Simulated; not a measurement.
Level of theory: DFT, PBEsol, scalar-relativistic, no spin polarisation; plane waves to 600 eV with PAW datasets, 8×8×6 k-mesh, Gaussian smearing of 0.05 eV; PAW files: the program's generated set soft_2.

A compound XPtSb has these computed properties.

| Item | Value |
| --- | --- |
| Space group | P-6m2 (No. 187) |
| Conventional cell | a = 4.554 Å, b = 4.554 Å, c = 5.064 Å, α = 90.00°, β = 90.00°, γ = 120.00° |
| Volume | 30.32 Å³/atom |
| Band gap | zero (metallic) |
| Density of states at the Fermi level | about 0.7 states/(eV·atom) |
| Formation energy from the elements (0 K, uncorrected) | -0.82 eV/atom |

Sites: X on 1a, Pt on 1d, Sb on 1f.

Problem. Which element is X?
A. Ra
B. Ac
C. Fr
D. Th

Solution. A. X is Ra, so the compound is RaPtSb.

The start was a prototype's sites filled with these elements, not a measured cell.

For elements this heavy, spin–orbit coupling would shift levels and gaps; it isn't included here. The cell is a metal with an odd number of electrons, and spin polarisation wasn't tried.

Timing: a run of the PBEsol single point behind this (3 atoms in its input) took 30 s of wall time on 4 threads of Intel Xeon Platinum 8259CL (Skylake/Cascade Lake), with a peak memory of 1 GiB. The host was shared, and the program was a development build.
